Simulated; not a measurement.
Computed with an electronic-structure code, DFT PBE, scalar-relativistic, plane waves, PAW. All cells share a 420 eV cutoff and Γ-centred k meshes spaced about 0.3 Å⁻¹ or finer (0.25 for metals, 2π included). No spin polarisation in the final relaxations.

Temperature and zero-point effects are left out. All come from trial cells, and lower structures may exist.

**Question.** These unrelaxed guesses for Si4C3 are each relaxed within their symmetry. Order them by the energy at which they end, lowest first.
1.

```
Si C
1.0
     4.77415    0.00000    0.00000
     0.00000    4.77415    0.00000
     0.00000    0.00000    4.77415
Si C
4 3
Direct
  0.28429 0.71571 0.28429
  0.71571 0.28429 0.28429
  0.28429 0.28429 0.71571
  0.71571 0.71571 0.71571
  0.00000 0.00000 0.50000
  0.50000 0.00000 0.00000
  0.00000 0.50000 0.00000
```

2.

```
Si C
1.0
     8.29000    0.00000    0.00000
    -4.14500    7.17935    0.00000
     0.00000    0.00000    3.17000
Si C
8 6
Direct
  0.66667 0.33333 0.75000
  0.30000 0.33000 0.75000
  0.67000 0.97000 0.75000
  0.03000 0.70000 0.75000
  0.33333 0.66667 0.25000
  0.97000 0.30000 0.25000
  0.33000 0.03000 0.25000
  0.70000 0.67000 0.25000
  0.40600 0.17400 0.75000
  0.76800 0.59400 0.75000
  0.82600 0.23200 0.75000
  0.23200 0.40600 0.25000
  0.17400 0.76800 0.25000
  0.59400 0.82600 0.25000
```

3.

```
Si C
1.0
     3.25650    0.00000    0.00000
    -1.62825    2.82021    0.00000
     0.00000    0.00000   18.52133
Si C
8 6
Direct
  0.66667 0.33333 0.26370
  0.33333 0.66667 0.13190
  0.00000 0.00000 0.00000
  0.33333 0.66667 0.79120
  0.66667 0.33333 0.65930
  0.00000 0.00000 0.39560
  0.33333 0.66667 0.52750
  0.33333 0.66667 0.92030
  0.33333 0.66667 0.23900
  0.00000 0.00000 0.10710
  0.66667 0.33333 0.76650
  0.33333 0.66667 0.63460
  0.66667 0.33333 0.37090
  0.00000 0.00000 0.50270
```

**Answer.** 3 (ends in P3m1, 0 meV/atom), 1 (ends in P-43m, 280 meV/atom), 2 (ends in P6_3/m, 0.35 eV/atom).

Cells relaxed within their symmetry can be saddle points. Some types were kept out of the candidates beforehand, so the set may lack a known form.

Time and hardware: 6 of the runs behind this (PBE cell relaxation; inputs of 7 to 14 atoms) took 19 s to 3.1 min of wall time each (median 63 s), on one thread of Intel Xeon Platinum 8259CL (Skylake/Cascade Lake). Launch command: `dft run input.yaml --threads 1 --pin off --max-ram 2560MiB --backend cpu --events-out ev --progress --plain --runs-dir out`. The hosts were shared, and the program was a development build.
